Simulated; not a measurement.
PRu: all-electron results

```yaml
crystal:
  lattice:
    - [3.66574, 0.00000, 0.00000]
    - [-1.83287, 3.17463, 0.00000]
    - [0.00000, 0.00000, 6.11896]
  atoms:
    - { symbol: Ru, position: [0.33333, 0.66667, 0.00187] }
    - { symbol: Ru, position: [0.66667, 0.33333, 0.50187] }
    - { symbol: P, position: [0.33333, 0.66667, 0.37413] }
    - { symbol: P, position: [0.66667, 0.33333, 0.87413] }
```

Atoms are numbered in the order listed.

The structure comes from a relaxation in the same program, started in the wurtzite type, and has space group P6_3mc. Whether it is a known phase or the ground state wasn't checked.

Methods: DFT, PBE, all-electron LAPW, scalar-relativistic; DFT, PBE, PAW with the program's default frozen-core files, scalar-relativistic.

For LAPW: a Γ-centred 11×11×6 k mesh, Fermi–Dirac smearing of 0.03 eV, basis error target 1 meV/atom, no spin polarisation. PAW takes a cutoff of 420 eV at this cell. The runs share mesh, smearing and spin set-up. Values come from LAPW unless marked.

* Löwdin charges (with 0.35 e of the cell spilling out of the atomic basis, so their sizes and signs hang on that basis): Ru1 0.03, P3 0.15 e
* Pressure at this cell: 0.04 GPa
* Volume per atom: 17.80 Å³

Task: Give the computed value. Density of states at the Fermi level (0.2 eV bin).

Result: 2.45 states/eV per cell.

Task: Band gap: what does the calculation give?

Result: none: bands cross the Fermi level, a metal.

Task: Bader charges (from the PAW run): what does the calculation give?

Result: Ru1 +0.06, P3 -0.06 e.

Timing: of two timed runs behind this (inputs of 4 atoms), the shorter needed 58 s of wall time and the longer 3 min, on one thread (processor not recorded). The program was a development build.
